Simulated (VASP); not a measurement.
Runs of VASP 6.6.1 on GdSe. It takes space group Fm-3m (No. 225, cubic). The conventional cell has a = 5.771 Å, b = 5.771 Å, c = 5.771 Å, α = 90.00°, β = 90.00°, γ = 90.00°. Gd (site symmetry m-3m) is surrounded by 6 Se at 2.89 Å. Se (site symmetry m-3m) is surrounded by 6 Gd at 2.89 Å. The cell comes from a database or a generator and needn't be the stable form of this composition.

```csv
spin,U,fixed moment (μB),gap on the mesh (eV),pressure (GPa),moment (μB)
"collinear, random start",Gd f U = 7 eV,-,none,-0.5,7.08
"collinear, ferromagnetic start",Gd f U = 8 eV,2,-,8.6,2.00
"non-collinear, random start",Gd f U = 7 eV,-,none,-0.5,7.08
"collinear, zero start",Gd f U = 8 eV,-,none,(a),7.08
"collinear, ferromagnetic start",Gd f U = 7 eV,-,none,-0.2,7.08
```

Alike in all rows: task single point; level PBEsol+U; potentials or basis VASP PAW PBE potentials, release 64 (Gd, Se); cell as given; k mesh 6 × 6 × 6; cutoff (eV) 520; smearing gaussian 0.05 eV.

Question: Estimate the missing entries.

Answer: (a) -0.1.

Caveats: the PAW data sets were made with another functional, which shifts forces and pressure a little; spin-orbit coupling is left out, which moves the levels of the heavy elements; a cell with one magnetic atom can't hold antiferromagnetic order, which such compounds often take; the moment is held away from its start (some runs); the total moment is fixed, so each spin has its own Fermi level (some runs).

A k mesh can miss the band edges, and the runs leave out spin-orbit coupling on Gd, Se.

A gap of «none» marks a metal or a gap under the smearing width.

Run times: 5 timed runs behind this (PBEsol+U single point; inputs of 2 atoms) took 73 s to 30 min of wall time each (median 3.1 min), on one MPI rank of Intel Xeon Platinum 8488C (Sapphire Rapids). Launch command of the longest: `mpirun -np 1 vasp_ncl > vasp.out`. The hosts were shared with other jobs, which can slow a run.
